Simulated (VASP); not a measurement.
Here is a VASP 6.6.1 calculation.

POSCAR

```
MgTe
1.0
    0.0000000000      2.9754042741      2.9754042741
    2.9754042741      0.0000000000      2.9754042741
    2.9754042741      2.9754042741      0.0000000000
Mg Te
1 1
Direct
    0.0000000000      0.0000000000      0.0000000000
    0.5000000000      0.5000000000      0.5000000000
```

The input INCAR.step1:

```
SYSTEM = MgTe
  PREC = Accurate
  ENCUT = 520
  EDIFF = 1E-5
  ISMEAR = 0
  SIGMA = 0.01
  LREAL = .False.
  LASPH = .True.
  NELM = 100
  ALGO = Normal
  ISIF = 2
  LWAVE = .True.
  LCHARG = .False.
  GGA = PE
  NBANDS = 11
```

INCAR.step2

```
SYSTEM = MgTe
  PREC = Accurate
  ENCUT = 520
  EDIFF = 1E-7
  ISMEAR = 0
  SIGMA = 0.01
  LREAL = .False.
  LASPH = .True.
  NELM = 100
  ALGO = Normal
  ISIF = 2
  LWAVE = .False.
  LCHARG = .False.
  GGA = PE
  LHFCALC = .True.
  HFSCREEN = 0.2079
  PRECFOCK = Normal
  ISTART = 1
  NBANDS = 11
```

KPOINTS

```
regular mesh
0
Gamma
  6 6 6
  0 0 0
```

Potentials or basis: VASP PAW PBE potentials, release 64 (Mg, Te).

The run is started by

```sh
$ cat potpaw_PBE.64/Mg/POTCAR potpaw_PBE.64/Te/POTCAR > POTCAR
$ cp INCAR.step1 INCAR
$ mpirun -np 1 vasp_std > vasp.out
$ cp INCAR.step2 INCAR
$ mpirun -np 1 vasp_std > vasp.out
```

Estimate the band gap on the k mesh.

1.04 eV, indirect (least direct gap 2.87 eV).

Predict the pressure.

-0.8 GPa.

Caveat: the PAW data sets were made with another functional, which shifts forces and pressure a little; spin-orbit coupling is left out, which moves the levels of the heavy elements. A k mesh can miss the band edges.

The HSE06 single point behind this (2 atoms in its input) needed 7.7 min of wall time on one MPI rank of Intel Xeon 6975P-C (Granite Rapids). The host was shared, so the time is rough.
